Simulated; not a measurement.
# Electric field gradients in TaNO under strain

The cell is a COD entry, relaxed with PBE at fixed cell and then changed (z stretched by 2 %, ions relaxed).

```cif
data_structure
_symmetry_space_group_name_H-M 'P 1'
_symmetry_Int_Tables_number 1
_cell_length_a 6.7783
_cell_length_b 6.7783
_cell_length_c 6.8480
_cell_angle_alpha 106.352
_cell_angle_beta 106.352
_cell_angle_gamma 33.358
_cell_volume 165.37
loop_
_atom_site_label
_atom_site_type_symbol
_atom_site_fract_x
_atom_site_fract_y
_atom_site_fract_z
_atom_site_occupancy
Ta1 Ta 0.60355 0.60355 0.21276 1
Ta2 Ta 0.39645 0.39645 0.78724 1
Ta3 Ta 0.31167 0.31167 0.19536 1
Ta4 Ta 0.68833 0.68833 0.80464 1
N5 N 0.75860 0.75860 0.14632 1
N6 N 0.24140 0.24140 0.85368 1
N7 N 0.44577 0.44577 0.13464 1
N8 N 0.55423 0.55423 0.86536 1
O9 O 0.13386 0.13386 0.21383 1
O10 O 0.86614 0.86614 0.78617 1
O11 O 0.35989 0.35989 0.49177 1
O12 O 0.64011 0.64011 0.50823 1
```

Atoms are numbered from 1 in the order listed; like atoms form one site, named after its first atom.

Computed with an electronic-structure code: DFT, PBE, plane waves and PAW, scalar-relativistic, 420 eV cutoff, Γ-centred 8×8×5 k-points, Fermi–Dirac smearing 0.02 eV.

Conventions: |V_zz| ≥ |V_yy| ≥ |V_xx|, η = (V_xx − V_yy)/V_zz, C_Q = eQV_zz/h.

Ta-181: I = 7/2, Q = 3170 mb; 14N: I = 1, Q = 20.44 mb; ¹⁷O: I = 5/2, Q = -25.58 mb. Nuclear quadrupole moments: year-2017 set (Pyykkö).

| site | atoms (order as listed) | first shell | V_zz (10²¹ V/m²) | η | C_Q (MHz) |
| --- | --- | --- | --- | --- | --- |
| Ta1 | 1, 2 | 3 O at 1.94–1.98 Å, 3 N at 1.96–2.27 Å | 11.13 | 0.31 | 853 |
| Ta3 | 3, 4 | 4 N at 1.91–2.25 Å, 2 O at 1.94–2.35 Å | 12.81 | 0.25 | 982 |
| N5 | 5, 6 | 4 Ta at 2.06–2.25 Å | -0.56 | 0.60 | -0.278 |
| N7 | 7, 8 | 3 Ta at 1.91–2.27 Å | -2.02 | 0.55 | -0.996 |
| O9 | 9, 10 | 3 Ta at 1.98–2.35 Å | -2.48 | 0.96 | 1.54 |
| O11 | 11, 12 | 2 Ta at 1.94 Å, angle 176° | 1.86 | 0.34 | -1.15 |

At O11 V_zz points along the line of its two bonds (within 3°).

Without spin–orbit coupling the gradients at and beside Ta can be off by some per cent, at some sites by more. With these PAW files V_zz is typically within 2 to 3 % of all-electron values, but misses above 10 % occur on Ta. Where η is near 1 the sign of V_zz means little.

The run behind this (12 atoms in its input) needed 50 s on 4 threads of Intel Xeon 6975P-C (Granite Rapids), with a peak memory of 1.2 GiB. The command was `dft run input.yaml --threads 4 --pin off --max-ram 8192MiB --backend cpu --events-out ev --progress --plain --runs-dir out`. The host was shared, so the time is rough. The program was a development build.
